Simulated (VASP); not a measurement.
# Sn: molecular dynamics with a thermostat

Sn, I4_1/amd (no. 141), 16 atoms in the cell. PBE, molecular dynamics; PAW potentials Sn (PBE set).

Ensemble: NVT; Target temperature (K): 1000.

## Input

INCAR:
```
GGA = PE ; PREC = Normal
ENCUT = 200 ; EDIFF = 1E-5
NELMIN = 4 ; NELM = 60
ALGO = Fast ; LREAL = Auto
LASPH = T ; ISMEAR = -1
SIGMA = 0.05 ; ISYM = 0
LWAVE = F ; LCHARG = F
IBRION = 0 ; NSW = 80
POTIM = 4.0 ; TEBEG = 1000
TEEND = 1000 ; ISIF = 2
MDALGO = 1 ; ANDERSEN_PROB = 0.05
RANDOM_SEED = 917375 0 0 ; KPAR = 2
```

KPOINTS:
```
k-points
0
Monkhorst-Pack
  2 2 1
```

POSCAR:
```
Sn
1.0
    5.8802809106      0.0000000000      0.0000000000
    0.0000000000      5.8802809106      0.0000000000
    0.0000000000      0.0000000000     12.7944159112
Sn
16
Direct
    0.0000000000      0.0000000000      0.0000000000
    0.0000000000      0.0000000000      0.2500000000
    0.0000000000      0.0000000000      0.5000000000
    0.0000000000      0.0000000000      0.7500000000
    0.0000000000      0.5000000000      0.0625000000
    0.0000000000      0.5000000000      0.3125000000
    0.0000000000      0.5000000000      0.5625000000
    0.0000000000      0.5000000000      0.8125000000
    0.5000000000      0.5000000000      0.1250000000
    0.5000000000      0.5000000000      0.3750000000
    0.5000000000      0.5000000000      0.6250000000
    0.5000000000      0.5000000000      0.8750000000
    0.5000000000      0.0000000000      0.1875000000
    0.5000000000      0.0000000000      0.4375000000
    0.5000000000      0.0000000000      0.6875000000
    0.5000000000      0.0000000000      0.9375000000
```

Commands:
```
cat potpaw_PBE.64/Sn/POTCAR > POTCAR
mpirun -np 2 vasp_std > vasp.out
```

## Result

- Mean temperature (K): 743
- Rise of the mean potential energy above the start (meV/atom): 51.5
- Electronic steps per ionic step after the first: 4.7

Course of the run:

| Time (fs) | Temperature (K) | Potential energy less the first (meV/atom) |
|---|---|---|
| 4 | 1000 | 0.0 |
| 28 | 919 | 12.6 |
| 52 | 810 | 49.3 |
| 76 | 573 | 67.8 |
| 100 | 786 | 63.6 |
| 124 | 905 | 47.9 |
| 148 | 726 | 40.8 |
| 176 | 727 | 53.6 |
| 200 | 662 | 54.4 |
| 224 | 631 | 54.8 |
| 248 | 657 | 63.2 |
| 272 | 674 | 61.8 |
| 296 | 806 | 65.3 |
| 320 | 657 | 78.6 |

REPORT:
```
MDALGO =   1
         ANDERSEN_PROB =  0.05000000
               SCALING =       0
                 CNEXP =     9.000   14.000
           RANDOM_SEED =            917375                0                0

   original number of atomic DOF:         45
   number of independent constraints:      0
   number of active DOF:                  45

========================================
         MD step No.       1
========================================

  Atomic velocities initialized by STEP_tb

  >Energies
                    E_tot             E_pot             E_kin               EPS                ES
   e_b>   -0.57071523E+02   -0.59010433E+02    0.19389102E+01    0.00000000E+00    0.00000000E+00

  >Temperature
               T_sim     T_inst
   tmprt>   1000.000    999.999

  >Thermostat, num. of collisions:                0

           RANDOM_SEED =            917375              198                0

[... steps left out ...]

========================================
         MD step No.      80
========================================

  >Energies
                    E_tot             E_pot             E_kin               EPS                ES
   e_b>   -0.56477705E+02   -0.57752491E+02    0.12747856E+01    0.00000000E+00    0.00000000E+00

  >Temperature
               T_sim     T_inst
   tmprt>   1000.000    657.475

  >Thermostat, num. of collisions:                0

           RANDOM_SEED =            917375             9520                0
```

OSZICAR:
```
N       E                     dE             d eps       ncg     rms          rms(c)
DAV:   1     0.125830063930E+03    0.12583E+03   -0.12272E+04   164   0.559E+02
DAV:   2    -0.459967478783E+02   -0.17183E+03   -0.16193E+03   190   0.116E+02
DAV:   3    -0.589782651492E+02   -0.12982E+02   -0.12564E+02   200   0.330E+01
DAV:   4    -0.593280465323E+02   -0.34978E+00   -0.33564E+00   214   0.530E+00
DAV:   5    -0.593382717531E+02   -0.10225E-01   -0.10171E-01   191   0.798E-01    0.690E+00
RMM:   6    -0.591433058863E+02    0.19497E+00   -0.41012E-02   164   0.919E-01    0.413E+00
RMM:   7    -0.590075558719E+02    0.13575E+00   -0.12354E-01   166   0.162E+00    0.202E-01
RMM:   8    -0.590101920824E+02   -0.26362E-02   -0.14047E-02   167   0.588E-01    0.565E-02
RMM:   9    -0.590103428012E+02   -0.15072E-03   -0.13517E-03   173   0.160E-01    0.222E-02
RMM:  10    -0.590103936168E+02   -0.50816E-04   -0.31782E-04   180   0.587E-02    0.114E-02
RMM:  11    -0.590104273456E+02   -0.33729E-04   -0.78918E-05   145   0.261E-02    0.347E-03
RMM:  12    -0.590104329632E+02   -0.56175E-05   -0.88273E-06   101   0.904E-03
[... left out ...]
     77 T=   689. E= -.56537752E+02 F= -.57874419E+02 E0= -.57828786E+02  EK= 0.13367E+01 SP= 0.00E+00 SK= 0.00E+00
     79 T=   685. E= -.56464504E+02 F= -.57793217E+02 E0= -.57748412E+02  EK= 0.13287E+01 SP= 0.00E+00 SK= 0.00E+00
[... last step whole ...]
       N       E                     dE             d eps       ncg     rms          rms(c)
DAV:   1    -0.577520601086E+02    0.41154E-01   -0.11613E-02   208   0.100E+00    0.350E-02
RMM:   2    -0.577524426162E+02   -0.38251E-03   -0.44723E-03   164   0.204E-01    0.159E-02
RMM:   3    -0.577524868882E+02   -0.44272E-04   -0.50056E-04   176   0.736E-02    0.109E-02
RMM:   4    -0.577524907846E+02   -0.38964E-05   -0.88919E-05   162   0.279E-02
     80 T=   657. E= -.56477705E+02 F= -.57752491E+02 E0= -.57708341E+02  EK= 0.12748E+01 SP= 0.00E+00 SK= 0.00E+00
```

Limits: 320 fs of 16 atoms are too short for converged averages.

VASP 6.6.1 took 273 s on 2 cores (Intel Xeon 6975P-C (Granite Rapids)), a shared host.
